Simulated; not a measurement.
**Two states of OsO$_{2}$**

```yaml
crystal:
  lattice:
    - [4.71439, 0.00000, 0.00000]
    - [0.00000, 4.71439, 0.00000]
    - [0.00000, 0.00000, 3.09901]
  atoms:
    - { symbol: Os, position: [0.00000, 0.00000, 0.00000] }
    - { symbol: Os, position: [0.50000, 0.50000, 0.50000] }
    - { symbol: O, position: [0.30400, 0.30400, 0.00000] }
    - { symbol: O, position: [0.69600, 0.69600, 0.00000] }
    - { symbol: O, position: [0.80400, 0.19600, 0.50000] }
    - { symbol: O, position: [0.19600, 0.80400, 0.50000] }
```

Method: LDA, with U_eff = 2.72 eV on Os d (all-electron-ortho-atomic projectors); PAW, plane waves to 420 eV, 5×5×8 Γ-centred mesh, fermi-dirac occupations (width 0.0747 eV), atoms fixed.

State A: Os1 up, Os2 down (collinear spin). State B: no moments (collinear spin).

Problem. Compare the two self-consistent states.

Solution. State A is lower by 22.0 meV an atom at zero smearing; in free energy at this smearing B lies +19.5 meV an atom from A.

| state | free energy (meV/atom) | largest moment in a small sphere (μB) | net moment (μB/cell) | gap on mesh (eV) | pressure (GPa) | largest force (eV/Å) |
| --- | --- | --- | --- | --- | --- | --- |
| A | 0.0 | 0.76 | 0.00 | metal | -20.4 | 0.37 |
| B | 19.5 | 0.00 | 0.00 | metal | -23.7 | 0.22 |

Origin: a known structure type with other elements, at an estimated volume, so it need not be a known compound. Caveats: atoms or cell far from equilibrium.

Of two timed runs behind this (inputs of 6 atoms), the shorter took 70 s of wall time and the longer 2.5 min, on one thread (processor not recorded). The program was a development build.
